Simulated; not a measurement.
All numbers below come from an electronic-structure code, DFT PBE, scalar-relativistic, plane waves, PAW. All cells share a 420 eV cutoff and Γ-centred k meshes spaced at most about 0.3 Å⁻¹ (about 0.25 or finer for metals, 2π included). No spin polarisation in the final relaxations.

All energies are static (0 K, no zero-point motion). All come from trial cells, and lower structures may exist.

Task: Order these relaxed structures of ZnCd₃O₄ by energy, lowest first, with the energy over the lowest of them.
A. Space group P-4m2 (No. 115), tetragonal, a = 3.517 Å, c = 10.102 Å. Zn is surrounded by 4 O at 2.03 Å; Cd on a site of symmetry -4m2 is surrounded by 4 O at 2.22 Å; Cd on a site of symmetry 2mm has 4 O at 2.22 Å; O on its first site is surrounded by 4 Cd at 2.22 Å; 1 more site not described.
B. Space group Pm-3m (No. 221), cubic, a = 4.683 Å. Zn has 6 O at 2.34 Å; Cd has 6 O at 2.34 Å; O on a site of symmetry 4/mmm is surrounded by 2 Zn at 2.34 Å and 4 Cd at 2.34 Å; O on a site of symmetry m-3m has 6 Cd at 2.34 Å.
C. Space group P4/mmm (No. 123), tetragonal, a = 3.325 Å, c = 9.269 Å. Around Zn lie 2 O at 2.15 Å and 4 O at 2.35 Å; Cd on a site of symmetry 4mm is surrounded by 6 O at 2.24–2.40 Å; Cd on a site of symmetry 4/mmm has 6 O at 2.35–2.49 Å; around O on a site of symmetry 4mm lie 1 Zn at 2.15 Å and 5 Cd at 2.35–2.49 Å; 2 more sites not described.

Result: A (0 meV/atom), C (55 meV/atom), B (76 meV/atom). Forms: A Zn and Cd ordered on zinc blende sites, P-4m2; C Zn and Cd ordered on rock salt sites, P4/mmm; B Zn and Cd ordered on rock salt sites, Pm-3m. Counting O atoms around Cd and Zn (those within 1.25 times the shortest such distance or 1.15 times the sum of covalent radii; a plus sign parts nearer from farther groups; the shortest distance is added where it is long for a bond): A has Zn 4, Cd 4; C has Zn 2+4, Cd 6; B has Zn 6 from 2.3 Å, Cd 6.

Cells relaxed within their symmetry can be saddle points. Some structure types and database cells were kept out of the candidates from the start, so a known form may be missing.

Run times: 3 of the runs behind this (PBE cell relaxation; inputs of 8 atoms) took 37 s to 2.2 min of wall time each, on one thread of Intel Xeon at 2.7 GHz. Launch command: `dft run input.yaml --threads 1 --pin off --max-ram 2560MiB --backend cpu --events-out ev --progress --plain --runs-dir out`. The hosts were shared with other jobs. The program was a development build.
